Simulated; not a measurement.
Computed with DFT PBE, scalar-relativistic, plane waves, PAW. All cells share a 420 eV cutoff and Γ-centred k meshes spaced about 0.3 Å⁻¹ or finer (0.25 for metals, 2π included). No spin polarisation.

All energies are static (0 K, no zero-point motion).

Compare these two cells of Lu3AlAs4, each relaxed at this level.

A.

```xyz
8
Lattice="-2.8255 2.8255 5.6175 2.8255 -2.8255 5.6175 2.8255 2.8255 -5.6175" Properties=species:S:1:pos:R:3 pbc="T T T"
Lu    2.8255    0.0000    2.8087
Lu    0.0000    0.0000    5.6175
Lu    0.0000    2.8255    2.8087
Al    0.0000    0.0000    0.0000
As    2.8255    0.0000    0.0000
As    0.0000    0.0000    2.7026
As    0.0000    2.8255    0.0000
As    0.0000    0.0000    8.5323
```

B.

```xyz
8
Lattice="3.9586 -5.6776 0.0000 3.9586 5.6776 0.0000 0.0000 0.0000 3.9531" Properties=species:S:1:pos:R:3 pbc="T T T"
Lu    1.9793   -2.8388    0.0000
Lu    3.9586    0.0000    1.9766
Lu    1.9793    2.8388    0.0000
Al    0.0000    0.0000    1.9766
As    1.8209    0.0000    0.0000
As    3.9586    2.8760    1.9766
As    6.0963    0.0000    0.0000
As    3.9586   -2.8760    1.9766
```

Question: Which would you expect to be lower, and how large is the difference?

Answer: B is lower, by 8 meV/atom. A has Lu and Al ordered on rock salt sites, space group I4/mmm (No. 139), 22.4 Å³/atom and no gap on its mesh; B has Lu and Al ordered on rock salt sites, space group Cmmm (No. 65), 22.2 Å³/atom and no gap. In A, Lu on a site of symmetry -4m2 is surrounded by 6 As at 2.81–2.83 Å; Al has 6 As at 2.70–2.83 Å; around As on a site of symmetry mmm lie 4 Lu at 2.81–2.83 Å and 2 Al at 2.83 Å; 2 more sites not described. In B, Lu on a site of symmetry 2/m has 6 As at 2.80–2.84 Å; Al is surrounded by 6 As at 2.69–2.80 Å; As on a site of symmetry 2mm is surrounded by 2 Al at 2.69 Å and 4 Lu at 2.84–2.91 Å; 2 more sites not described. Both come from trial cells of a structure search, whose lowest cell (Pmm2, 22.5 Å³/atom) lies 14 meV/atom below the lower of the two.

The k mesh leaves some 4 meV/atom of noise in the energy of each metallic cell. Cells relaxed within their symmetry can be saddle points. Some types were kept out of the candidates beforehand, so the set may lack a known form.

Timing: 3 of the runs behind this (PBE cell relaxation; inputs of 8 atoms) took 3.8 to 7.7 min of wall time each, on 1 to 4 threads of Arm Neoverse V1. Launch command of the longest: `dft run input.yaml --threads 1 --pin off --max-ram 2560MiB --backend cpu --events-out ev --progress --plain --runs-dir out`. The hosts were shared, so the times are rough. The program was a development build.
